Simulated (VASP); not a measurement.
# GaAs (P6_3mc) in VASP: notebook

Runs on GaAs. Level: PBE. Tasks: single point, relaxation of cell and atoms.

Everything below comes from runs of VASP 6.6.1. Logs are shortened: lines on timing, memory, paths and dates and some standing lists are left out, and cuts for length are marked.

### Step 1. The undisturbed crystal

Symmetry: P6_3mc, No. 186, hexagonal system. The conventional cell has a = 4.050 Å, b = 4.050 Å, c = 6.675 Å, α = 90.00°, β = 90.00°, γ = 120.00°. Ga (site symmetry 3m) is surrounded by 4 As at 2.48 to 2.50 Å. As (site symmetry 3m) is surrounded by 4 Ga at 2.48 to 2.50 Å.

Measurements of this composition are mostly on another form, of space group No. 216.

### Step 2. Single point, PBE (cell and atoms relaxed from a first guess)

Input file INCAR:

```
PREC = Accurate ; ENCUT = 520
EDIFF = 1E-7 ; ISMEAR = -1
SIGMA = 0.05 ; LREAL = False
LASPH = True ; NELM = 100
ALGO = Normal ; ISIF = 2
LWAVE = False ; LCHARG = False
GGA = PE ; NBANDS = 26
```

Input file KPOINTS:

```
regular mesh
0
Gamma
  9 9 5
```

Input file POSCAR:

```
GaAs
1.0
    4.0498532653      0.0000000000      0.0000000000
   -2.0249266327      3.5072758094      0.0000000000
    0.0000000000      0.0000000000      6.6748247152
Ga As
2 2
Direct
    0.3333333333      0.6666666667      0.0009522080
    0.6666666667      0.3333333333      0.5009522080
    0.3333333333      0.6666666667      0.3750477920
    0.6666666667      0.3333333333      0.8750477920
```

Potentials or basis: VASP PAW PBE potentials, release 64 (Ga_d, As).

The run is started by

```console
cat potpaw_PBE.64/Ga_d/POTCAR potpaw_PBE.64/As/POTCAR > POTCAR
mpirun -np 1 vasp_std > vasp.out
```

OUTCAR:

```text
PREC = Accurate
   ENCUT = 520
   EDIFF = 1E-7
   ISMEAR = -1
   LREAL = False
   LASPH = True
   NELM = 100
   ISIF = 2
   GGA = PE

 ion  position               nearest neighbor table
   1  0.333  0.667  0.001-   4 2.48   4 2.48   4 2.48   3 2.50
   2  0.667  0.333  0.501-   3 2.48   3 2.48   3 2.48   4 2.50
   3  0.333  0.667  0.375-   2 2.48   2 2.48   2 2.48   1 2.50
   4  0.667  0.333  0.875-   1 2.48   1 2.48   1 2.48   2 2.50

  LATTYP: Found a hexagonal cell.
 ALAT       =     4.0498532653
 C/A-ratio  =     1.6481645823

  Lattice vectors:

 A1 = (   4.0498532653,   0.0000000000,   0.0000000000)
 A2 = (  -2.0249266327,   3.5072758094,   0.0000000000)
 A3 = (   0.0000000000,   0.0000000000,   6.6748247152)

Analysis of symmetry for initial positions (statically):
=====================================================================
 Subroutine PRICEL returns:
 Original cell was already a primitive cell.

 Routine SETGRP: Setting up the symmetry group for a
 hexagonal supercell.

 Subroutine GETGRP returns: Found 12 space group operations
 (whereof  6 operations were pure point group operations)
 out of a pool of 24 trial point group operations.

The static configuration has the point symmetry C_3v.
 The point group associated with its full space group is C_6v.

Analysis of symmetry for dynamics (positions and initial velocities):
=====================================================================
 Subroutine PRICEL returns:
 Original cell was already a primitive cell.

 Routine SETGRP: Setting up the symmetry group for a
 hexagonal supercell.

 Subroutine GETGRP returns: Found 12 space group operations
 (whereof  6 operations were pure point group operations)
 out of a pool of 24 trial point group operations.

The dynamic configuration has the point symmetry C_3v.
 The point group associated with its full space group is C_6v.

 Subroutine INISYM returns: Found 12 space group operations
 (whereof  6 operations are pure point group operations),
 and found     1 'primitive' translations

----------------------------------------------------------------------------------------

                                     Primitive cell

  volume of cell :      94.8089

  direct lattice vectors                    reciprocal lattice vectors
     4.049853265  0.000000000  0.000000000     0.246922526  0.142560787  0.000000000
    -2.024926633  3.507275809  0.000000000     0.000000000  0.285121574  0.000000000
     0.000000000  0.000000000  6.674824715     0.000000000  0.000000000  0.149816668

  length of vectors
     4.049853265  4.049853265  6.674824715     0.285121574  0.285121574  0.149816668

  position of ions in fractional coordinates (direct lattice)
     0.333333333  0.666666667  0.000952208
     0.666666667  0.333333333  0.500952208
     0.333333333  0.666666667  0.375047792
     0.666666667  0.333333333  0.875047792

  ion indices of the primitive-cell ions
   primitive index   ion index
                 1           1
                 2           2
                 3           3
                 4           4

----------------------------------------------------------------------------------------

 KPOINTS: regular mesh

Automatic generation of k-mesh.
 Grid dimensions read from file:
 generate k-points for:    9    9    5

 Generating k-lattice:

  Cartesian coordinates                     Fractional coordinates (reciprocal lattice)
     0.027435836  0.015840087  0.000000000     0.111111111  0.000000000  0.000000000
     0.000000000  0.031680175  0.000000000     0.000000000  0.111111111  0.000000000
     0.000000000  0.000000000  0.029963334     0.000000000  0.000000000  0.200000000

  Length of vectors
     0.031680175  0.031680175  0.029963334

  Shift w.r.t. Gamma in fractional coordinates (k-lattice)
     0.000000000  0.000000000  0.000000000

 Subroutine IBZKPT returns following result:
 ===========================================

 Found     36 irreducible k-points:

 Following reciprocal coordinates:
            Coordinates               Weight
  0.000000  0.000000  0.000000      1.000000
  0.111111  0.000000  0.000000      6.000000
  0.222222  0.000000  0.000000      6.000000
  0.333333  0.000000  0.000000      6.000000
  0.444444  0.000000  0.000000      6.000000
  0.111111  0.111111  0.000000      6.000000
[... 16 lines left out ...]
  0.333333  0.222222  0.200000     24.000000
  0.333333  0.333333  0.200000      4.000000
 [... further k-points ...]
   k-points           NKPTS =     36   k-points in BZ     NKDIM =     36   number of bands    NBANDS=     26
   number of dos      NEDOS =    301   number of ions     NIONS =      4
   total plane-waves  NPLWV =  45000
   dimension x,y,z NGX =    30 NGY =   30 NGZ =   50
   dimension x,y,z NGXF=    60 NGYF=   60 NGZF=  100
   ions per type =               2   2
   NGX,Y,Z   is equivalent  to a cutoff of  12.31, 12.31, 12.45 a.u.
   NGXF,Y,Z  is equivalent  to a cutoff of  24.63, 24.63, 24.91 a.u.
 SYSTEM =  unknown system
   PREC   = accura    normal or accurate (medium, high low for compatibility)
   ISTART =      0    job   : 0-new  1-cont  2-samecut
   ICHARG =      2    charge: 1-file 2-atom 10-const
   ISPIN  =      1    spin polarized calculation?
   LNONCOLLINEAR =      F non collinear calculations
   LSORBIT =      F    spin-orbit coupling
   LASPH  =      T    aspherical Exc in radial PAW
   ENCUT  =  520.0 eV  38.22 Ry    6.18 a.u.   7.53  7.53 12.41*2*pi/ulx,y,z
   NELM   =    100;   NELMIN=  2; NELMDL= -5     # of ELM steps
   EDIFF  = 0.1E-06   stopping-criterion for ELM
   LREAL  =      F    real-space projection
   EDIFFG = 0.1E-05   stopping-criterion for IOM
   NSW    =      0    number of steps for IOM
   IBRION =     -1    ionic relax: 0-MD 1-quasi-New 2-CG
   NFREE  =      0    steps in history (QN), initial steepest desc. (CG)
   ISIF   =      2    stress and relaxation
   ISYM   =      2    0-nonsym 1-usesym 2-fastsym
   POTIM  = 0.5000    time-step for ionic-motion
   TEBEG  =    0.0;   TEEND  =   0.0 temperature during run
   PSTRESS=    0.0 pullay stress
   NELECT =      36.0000    total number of electrons
   NUPDOWN=      -1.0000    fix difference up-down
   EMIN   =  10.00;   EMAX   =-10.00  energy-range for DOS
   EFERMI =   0.00;   METHOD = LEGACY
   ISMEAR =    -1;   SIGMA  =   0.05  broadening in eV -4-tet -1-fermi 0-gaus
   EFERMI_NEDOS =   21; number of points for ismear=-14 and -15
   IALGO  =     38    algorithm
   IMIX   =      4    mixing-type and parameters
     AMIX     =   0.40;   BMIX     =  1.00
     AMIX_MAG =   1.60;   BMIX_MAG =  1.00
  volume/ion in A,a.u.               =      23.70       159.95
  Fermi-wavevector in a.u.,A,eV,Ry     =   1.185476  2.240224 19.120982  1.405353
  Thomas-Fermi vector in A             =   2.321669
   LORBIT       =      0    0 simple, 1 ext, 2 COOP (PROOUT), +10 PAW based schemes
   GGA     = PE    functional components
   LHFCALC =     F    Hartree Fock is set to
   AEXX    =    0.0000 exact exchange contribution
   IVDW    =     0    specifies the selected vdW correction
   LEPSILON=     F    determine dielectric tensor
   LRPA    =     F    only Hartree local field effects (RPA)
 non-spin polarized calculation
  energy-cutoff  :      520.00
  volume of cell :       94.81
 maximum number of plane-waves:      2587
 NGX is ok and might be reduce to    30
   NGX = 15   NGY = 15   NGZ = 25

 number of electron      35.9999988 magnetization

 Free energy of the ion-electron system (eV)
  ---------------------------------------------------
  ext. energy  EPLUGINS =         0.00000000
  ---------------------------------------------------
  free energy    TOTEN  =       -16.50279745 eV

  energy without entropy =      -16.50242686  energy(sigma->0) =      -16.50261215

 E-fermi :   3.6965     XC(G=0):  -9.3677

 val. band max:        3.5822795256   @ k =   0.0000   0.0000   0.0000
 cond. band min:       3.7552376997   @ k =   0.0000   0.0000   0.0000
 fundamental gap:      0.1729581742
 Fermi energy:         3.6964739548

 k-point     1 :       0.0000    0.0000    0.0000
  band No.  band energies     occupation
      1     -11.3058      2.00000
      2     -11.2413      2.00000
      3     -11.2386      2.00000
      4     -11.2386      2.00000
      5     -11.2279      2.00000
      6     -11.2279      2.00000
[... 18 lines left out ...]
     25       8.8942      0.00000
     26      10.7545      0.00000

 k-point     2 :       0.1111    0.0000    0.0000
  band No.  band energies     occupation
      1     -11.3093      2.00000
      2     -11.2476      2.00000
      3     -11.2387      2.00000
      4     -11.2362      2.00000
      5     -11.2249      2.00000
      6     -11.2249      2.00000
[... 18 lines left out ...]
     25       9.3581      0.00000
     26      10.5827      0.00000

 k-point     3 :       0.2222    0.0000    0.0000
  band No.  band energies     occupation
      1     -11.3179      2.00000
      2     -11.2688      2.00000
      3     -11.2333      2.00000
      4     -11.2308      2.00000
      5     -11.2175      2.00000
      6     -11.2171      2.00000
[... 18 lines left out ...]
     25       9.8706      0.00000
     26      10.5107      0.00000

 k-point     4 :       0.3333    0.0000    0.0000
  band No.  band energies     occupation
      1     -11.3269      2.00000
      2     -11.2917      2.00000
      3     -11.2278      2.00000
      4     -11.2260      2.00000
      5     -11.2096      2.00000
      6     -11.2084      2.00000
[... 18 lines left out ...]
     25      10.8065      0.00000
     26      11.2705      0.00000

 k-point     5 :       0.4444    0.0000    0.0000
  band No.  band energies     occupation
      1     -11.3320      2.00000
      2     -11.3066      2.00000
      3     -11.2245      2.00000
      4     -11.2237      2.00000
      5     -11.2049      2.00000
      6     -11.2027      2.00000
[... 18 lines left out ...]
     25      11.3713      0.00000
     26      12.4861      0.00000

 k-point     6 :       0.1111    0.1111    0.0000
  band No.  band energies     occupation
      1     -11.3151      2.00000
      2     -11.2624      2.00000
      3     -11.2347      2.00000
      4     -11.2325      2.00000
      5     -11.2198      2.00000
      6     -11.2197      2.00000
[... 427 lines left out ...]
 k-point    21 :       0.4444    0.1111    0.2000
  band No.  band energies     occupation
      1     -11.3283      2.00000
      2     -11.3114      2.00000
      3     -11.2230      2.00000
      4     -11.2208      2.00000
      5     -11.2072      2.00000
      6     -11.2056      2.00000
[... 18 lines left out ...]
     25      11.9712      0.00000
     26      12.4641      0.00000

 k-point    22 :       0.2222    0.2222    0.2000
  band No.  band energies     occupation
      1     -11.3238      2.00000
      2     -11.3022      2.00000
      3     -11.2254      2.00000
      4     -11.2217      2.00000
      5     -11.2102      2.00000
      6     -11.2095      2.00000
[... 18 lines left out ...]
     25      10.1577      0.00000
     26      11.0569      0.00000

 k-point    23 :       0.3333    0.2222    0.2000
  band No.  band energies     occupation
      1     -11.3247      2.00000
      2     -11.3129      2.00000
      3     -11.2249      2.00000
      4     -11.2168      2.00000
      5     -11.2087      2.00000
      6     -11.2073      2.00000
[... 18 lines left out ...]
     25      11.2114      0.00000
     26      11.2903      0.00000

 k-point    24 :       0.3333    0.3333    0.2000
  band No.  band energies     occupation
      1     -11.3198      2.00000
      2     -11.3198      2.00000
      3     -11.2255      2.00000
      4     -11.2110      2.00000
      5     -11.2110      2.00000
      6     -11.2080      2.00000
[... 18 lines left out ...]
     25      11.0177      0.00000
     26      11.0177      0.00000

 [... further k-points ...]

------------------------ aborting loop because EDIFF is reached ----------------------------------------

  FORCE on cell =-STRESS in cart. coord.  units (eV):
  Direction    XX          YY          ZZ          XY          YZ          ZX
  --------------------------------------------------------------------------------------
  -------------------------------------------------------------------------------------
  Total        0.1013762      0.1013762      0.1075589     -0.0000000      0.0000000      0.0000000
  in kB        1.7131587      1.7131587      1.8176402     -0.0000000      0.0000000      0.0000000
  external PRESSURE =       1.7479858 kB  Pullay stress =       0.0000000 kB

 VOLUME and BASIS-vectors are now :
 -----------------------------------------------------------------------------
  energy-cutoff  :      520.00
  volume of cell :       94.81
      direct lattice vectors                 reciprocal lattice vectors
     4.049853265  0.000000000  0.000000000     0.246922526  0.142560787  0.000000000
    -2.024926633  3.507275809  0.000000000     0.000000000  0.285121574  0.000000000
     0.000000000  0.000000000  6.674824715     0.000000000  0.000000000  0.149816668

 POSITION                                       TOTAL-FORCE (eV/Angst)
 -----------------------------------------------------------------------------------
     -0.00000      2.33818      0.00636         0.000000     -0.000000     -0.000217
      2.02493      1.16909      3.34377        -0.000000      0.000000     -0.000217
     -0.00000      2.33818      2.50338         0.000000      0.000000      0.000217
      2.02493      1.16909      5.84079        -0.000000      0.000000      0.000217
 -----------------------------------------------------------------------------------
    total drift:                               -0.000000     -0.000001     -0.001330

  FREE ENERGIE OF THE ION-ELECTRON SYSTEM (eV)
  ---------------------------------------------------
  free  energy   TOTEN  =       -16.5027974465 eV

  energy  without entropy=      -16.5024268615  energy(sigma->0) =      -16.50261215
```

Run time: 78 s. Hardware: 1 thread of Intel Xeon Platinum 8259CL at 2.50GHz (Skylake/Cascade Lake), shared host; peak memory 0.24 GiB.

Results:

```yaml
Free_energy: -16.5028 eV
Pressure: 0.2 GPa
Band_gap_on_the_k_mesh: 0.17 eV, direct
```

(Continued in part 2 of 2.)
